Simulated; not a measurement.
An input for a plane-wave PAW code:

```yaml
crystal:
  lattice:
    - [4.0783347368, 0.0, 0.0]
    - [-2.0391673684, 3.5319414872, 0.0]
    - [0.0, 0.0, 3.9288282142]
  atoms:
    - { symbol: "Y", position: [0.0, 0.0, 0.0] }
    - { symbol: Si, position: [0.3333333333, 0.6666666667, 0.5] }
    - { symbol: Si, position: [0.6666666667, 0.3333333333, 0.5] }
basis:
  ecutwfc: 420
  ecutrho_ratio: 4
kpoints:
  mp_grid: { grid: [10, 10, 8] }
hamiltonian:
  xc: pbe
scf:
  occupations: { method: gaussian, width: 0.05 }
output:
  forces: true
  stress: true
  eigenvalues: true
relax:
  f_tol: 0.01
  max_steps: 40
  cell: { stress_tol: 0.1, fix: [volume] }
```

Launched as:
```sh
dft run input.yaml --threads 2 --pin off --max-ram 2662MiB --backend cpu --events-out ev --progress --plain --runs-dir out
```

The Crystallography Open Database holds a cell of this formula and space group, from which this one stands far in volume, proportions or bonds. The database's entry of this formula in the relaxed cell's space group, P6/mmm, has axes of 3.830 × 3.830 × 4.140 Å and 17.53 Å³/atom (1967), the relaxed one 4.106 × 4.106 × 3.955 Å and 19.25.

Q: Before reading the output: what should come out?

A: Energy lowered by 0.1 meV/atom, pressure 1.8 GPa, gap on the mesh zero (metallic) (PBE, scalar-relativistic).

The output:

```
Pseudopotentials: kind: paw
Pseudopotential: Y, paw, valence charge 11, recommended cutoff 420 eV (normal), Y.paw
Pseudopotential: Si, paw, valence charge 4, recommended cutoff 420 eV (normal), Si.paw
Crystal: 3 atoms, lattice volume = 56.593 Å³
Basis set: ecut = 420 eV, 1117 PW (Γ), exchange–correlation on 60×60×54 points (8 copies of the dense FFT grid, shifted against one another)
Bands: 14, of which v1, the nominal top of the filled ones, is band 10 counted from 1 (9 counted from 0)
Symmetry: 24 space group operations
Space group: P6/mmm (ITA 191), of the structure as read, at distance tolerance 3.8e-5 Å
k-points: 70 of 800
Initial density: superposition of atomic densities (neutral atoms: chi_scale 0, normalization atom), corrected by the library's trained network
Initial wavefunctions: pseudopotential atomic-orbital guess
Functional: x = pbe(κ = 0.804, μ = 0.21951), c = pbe(β = 0.06672)
```

```
SCF iter   1: F=—  HF=-5121.890366 eV  |F-HF|=—  |Δ(HF+E_count)|=         —  Δρ=1.38e-3  dr2=1.52e-3
SCF iter   2: F=—  HF=-5121.889777 eV  |F-HF|=—  |Δ(HF+E_count)|=   5.90e-4  Δρ=9.05e-4  dr2=7.52e-4
SCF iter   3: F=—  HF=-5121.889626 eV  |F-HF|=—  |Δ(HF+E_count)|=   1.51e-4  Δρ=1.90e-4  dr2=3.52e-5
SCF iter   4: F=—  HF=-5121.889587 eV  |F-HF|=—  |Δ(HF+E_count)|=   3.89e-5  Δρ=7.52e-5  dr2=3.36e-6
SCF iter   5: F=—  HF=-5121.889586 eV  |F-HF|=—  |Δ(HF+E_count)|=   5.72e-7  Δρ=2.23e-5  dr2=6.30e-7
SCF iter   6: F=-5121.889586 eV  HF=-5121.889586 eV  |F-HF|=2.65e-8  |Δ(HF+E_count)|=   1.48e-7  Δρ=5.58e-6  dr2=3.68e-8
SCF 1 converged in 6 iterations: F = -5121.889586 eV  dr2 = 3.68e-8
relax step   1: F+E_penalty+E_count = -5121.88958610 eV  Δ(F+E_penalty+E_count) = +0.000e0 eV  max|allowed force component| = 3.207e-16 eV/Å  Δτ_max = 0.0000 Å  P = +1.831 GPa  Ω = 56.593 Å³  fix = [volume]  reactions: volume +1.831 GPa  (6 SCF iters, dr2 threshold 1.00e-7 eV, accepted)
SCF iter   1: F=—  HF=-5121.889874 eV  |F-HF|=—  |Δ(HF+E_count)|=         —  Δρ=2.29e-4  dr2=4.94e-5
SCF iter   2: F=—  HF=-5121.889832 eV  |F-HF|=—  |Δ(HF+E_count)|=   4.18e-5  Δρ=7.63e-5  dr2=3.83e-6
...
SCF 2 converged in 4 iterations: F = -5121.889831 eV  dr2 = 4.33e-8
SCF 3 converged in 4 iterations: F = -5121.889862 eV  dr2 = 1.16e-8
...
SCF iter   2: F=—  HF=-5121.889860 eV  |F-HF|=—  |Δ(HF+E_count)|=   2.53e-5  Δρ=3.20e-6  dr2=3.11e-9
SCF iter   3: F=—  HF=-5121.889860 eV  |F-HF|=—  |Δ(HF+E_count)|=   1.98e-9  Δρ=1.04e-6  dr2=1.41e-9
SCF iter   4: F=-5121.889860 eV  HF=-5121.889860 eV  |F-HF|=0.00e0  |Δ(HF+E_count)|=  3.73e-10  Δρ=1.47e-7  dr2=5.84e-12
SCF 4 converged in 4 iterations: F = -5121.889860 eV  dr2 = 5.84e-12
```

```
SCF converged after 4 iterations
Free energy (F): -5121.889860 eV
E sigma→0 (E₀):  -5121.888468 eV
Entropy (-TS):   -0.002785 eV (-0.928 meV/atom)
Fermi energy:    11.076452 eV
--- Forces (eV/Å), atoms counted from 1 ---
  atom   1  Y      0.00000000     0.00000000     0.00000000
  atom   2  Si     0.00000000     0.00000000     0.00000000
  atom   3  Si     0.00000000     0.00000000     0.00000000
--- Stress (GPa, compression-positive) ---
        1.752159       0.000000       0.000000
        0.000000       1.752159       0.000000
        0.000000       0.000000       1.754121
  P = ⅓ Tr σ = 1.7528 GPa (17.528 kbar)
--- Band table (eV; the first three rows and the last of 70) ---
  k-point 0: bands = ["-31.5077", "-11.5139", "-11.5139", "-11.5056", "-1.0101", "7.6240", "7.6240", "9.0558", "9.7301", "9.7674", "12.1324", "12.1324", "13.6937", "13.6937"]
  k-point 1: bands = ["-31.5064", "-11.5363", "-11.5112", "-11.5112", "-0.8780", "7.7262", "7.7262", "7.8852", "9.8816", "10.8071", "11.4602", "11.4602", "14.2872", "14.2872"]
  k-point 2: bands = ["-31.5034", "-11.6093", "-11.5045", "-11.5045", "-0.5292", "6.5140", "8.0110", "8.0110", "10.2045", "10.6265", "10.6265", "12.1444", "13.0944", "13.0944"]
  k-point 69: bands = ["-31.4894", "-11.6459", "-11.6110", "-11.5826", "1.8217", "2.6028", "6.2303", "7.8461", "8.1920", "12.6206", "12.9773", "14.0260", "15.0677", "15.3676"]
--- Relaxed structure (3 steps of the walk, 3 accepted, 1 SCFs on fresh bases) ---
  F+E_penalty+E_count = -5121.88986047 eV   max|allowed force component| = 4.934e-17 eV/Å   (the final SCF, on the basis selected at the relaxed cell)
  cell:  # Å, volume = 56.5926 Å³
    - [4.08523, 0.0, 0.00000]
    - [-2.04262, 3.53792, 0.00000]
    - [0.00000, 0.00000, 3.91557]
  atoms:
    - { symbol: Y, position: [0.00000, 0.00000, 0.0] }
    - { symbol: Si, position: [0.33333, 0.66667, 0.5] }
    - { symbol: Si, position: [0.66667, 0.33333, 0.5] }
```

Run time: 6.4 s on 2 threads of Arm Neoverse V1, with other jobs on the host, peak memory 0.36 GiB.

The cell is a metal with an odd number of electrons, and spin polarisation wasn't tried.
